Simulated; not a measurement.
Theory: DFT PBE, scalar-relativistic, plane waves, PAW. All cells share a 420 eV cutoff and Γ-centred k meshes spaced about 0.3 Å⁻¹ or finer (0.25 for metals, 2π included). No spin polarisation.

Temperature and zero-point effects are left out.

Compare these two cells of ZrGa2SiTe2, each relaxed at this level.

A.

```
Zr Ga Si Te
1.0
     3.81433    0.00000    0.00000
     0.00000    3.81433    0.00000
     0.00000    0.00000   10.00531
Zr Ga Si Te
1 2 1 2
Cartesian
  0.0000 0.0000 0.0000
  1.9072 0.0000 5.8197
  0.0000 1.9072 4.1856
  1.9072 1.9072 0.0000
  1.9072 0.0000 2.3576
  0.0000 1.9072 7.6477
```

B.

```
Zr Ga Si Te
1.0
     4.00998    0.00000    0.00000
    -2.00499    3.47275    0.00000
     0.00000    0.00000   11.46866
Zr Ga Si Te
1 2 1 2
Direct
  0.00000 0.00000 0.00000
  0.66667 0.33333 0.59637
  0.33333 0.66667 0.40363
  0.00000 0.00000 0.50000
  0.66667 0.33333 0.84520
  0.33333 0.66667 0.15480
```

**Question.** Which would you expect to be lower, and how large is the difference?

**Answer.** B is lower, by 109 meV/atom. A has space group P-4m2 (No. 115), 24.3 Å³/atom and no gap on its mesh; B has space group P-3m1 (No. 164), 26.6 Å³/atom and no gap. Counting Si or Te atoms around Ga and Zr (for each partner element, those within 1.25 times its shortest distance or 1.15 times the sum of covalent radii, where it is the nearest in units of that sum or under 1.3; the shortest distance is added where it is long for a bond), A has Zr 8, Ga 5 from 3.3 Å and B has Zr 6, Ga 4. The lower one is the more open, so pressure narrows the difference. In A, around Zr lie 4 Si at 2.70 Å and 4 Te at 3.03 Å; Ga has 4 Ga at 3.15 Å, 4 Te at 3.26 Å, 1 Te at 3.46 Å and 4 Ga at 3.81 Å; Si has 4 Zr at 2.70 Å and 4 Te at 3.03 Å; Te has 2 Si at 3.03 Å, 2 Zr at 3.03 Å, 4 Ga at 3.26 Å, 1 Ga at 3.46 Å and 4 Te at 3.81 Å. In B, Zr has 6 Te at 2.92 Å; around Ga lie 3 Si at 2.57 Å, 1 Te at 2.85 Å and 3 Ga at 3.20 Å; Si is surrounded by 6 Ga at 2.57 Å; Te is surrounded by 1 Ga at 2.85 Å and 3 Zr at 2.92 Å. Both come from trial cells of a structure search.

Spin–orbit coupling, which can matter for Te, is left out. Trial moments fell under 0.15 μB along the way in P-4m2 and P-3m1; another start might hold them. With atoms moved at random, B came back. A had no clear such test and can be a saddle point.

Wall time of the runs, where recorded: PBE single point (2 runs, 6 atoms), 24 to 25 s each on one thread; PBE cell relaxation (2 runs, 6 atoms), 69 s to 2.5 min each on one thread; PBE phonon run, 16 min on 3 threads. They ran on Arm Neoverse V1. Launch command of the longest: `dft run input.yaml --threads 3 --pin off --max-ram 7680MiB --backend cpu --events-out ev --progress --plain --runs-dir out`. This isn't a like-for-like benchmark. The hosts were shared with other jobs. The program was a development build.
